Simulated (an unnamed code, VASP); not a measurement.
**SnS: VASP beside the unnamed code**

```
Sn S
1.0
     3.66318    0.00000    0.00000
     0.00000    3.66318    0.00000
     0.00000    0.00000    3.66318
Sn S
1 1
Direct
  0.00000 0.00000 0.00000
  0.50000 0.50000 0.50000
```

The cell was built by a generator and needn't be a form met in nature.

Alike in both runs: task relaxation of cell and atoms; functional PBEsol; dispersion D4; k mesh 7 × 7 × 7; occupations fermi-dirac, width 0.05 eV; no spin polarisation.

```csv
,VASP,unnamed code
version,VASP 6.6.1,unnamed code
potentials or method,"VASP PAW PBE potentials, release 64 (Sn_d, S)",unnamed-code PAW
plane-wave cutoff (eV),600,420
valence electrons in the cell,20,20
```

The unnamed code gave:

| Quantity | Value |
| --- | --- |
| gap on the k mesh at the Fermi level, each at its own relaxed structure (eV) | none |
| relaxed volume (Å³/atom) | 20.63 |
| relaxed cell length with the largest relative difference (Å) | 3.455 |
| energy change over the relaxation (meV/atom) | -116 |

Q: Estimate VASP's values.

A: gap on the k mesh at the Fermi level, each at its own relaxed structure (eV): none; relaxed volume (Å³/atom): 20.64; relaxed cell length with the largest relative difference (Å): 3.456; energy change over the relaxation (meV/atom): -115.

A gap of «none» marks a metal or a gap that the smearing closes.

Caveats: the volume moved by over 15 %; pairwise dispersion overbinds metals, which lowers pressure and volume; the PAW data sets were made with another functional, which shifts forces and pressure a little (VASP); the plane-wave basis is chosen anew once the cell has moved, so the energies of steps on either side of that aren't comparable (unnamed code); the PAW data sets come from PBE, with cores solved anew for the run's functional, which leaves a small shift of forces and pressure (unnamed code).

Time and hardware:

- unnamed code: 4 s of wall time on 2 threads of an Arm Neoverse V1, started by `dft run input.yaml --threads 2 --pin off --max-ram 5632MiB --backend cpu --events-out ev --progress --plain --runs-dir out`.

Each run was timed once on a host shared with other jobs, which can slow it. The unnamed code's time covers its whole relaxation, of 6 steps. The unnamed code was a development build. These times show the scale of the cost.
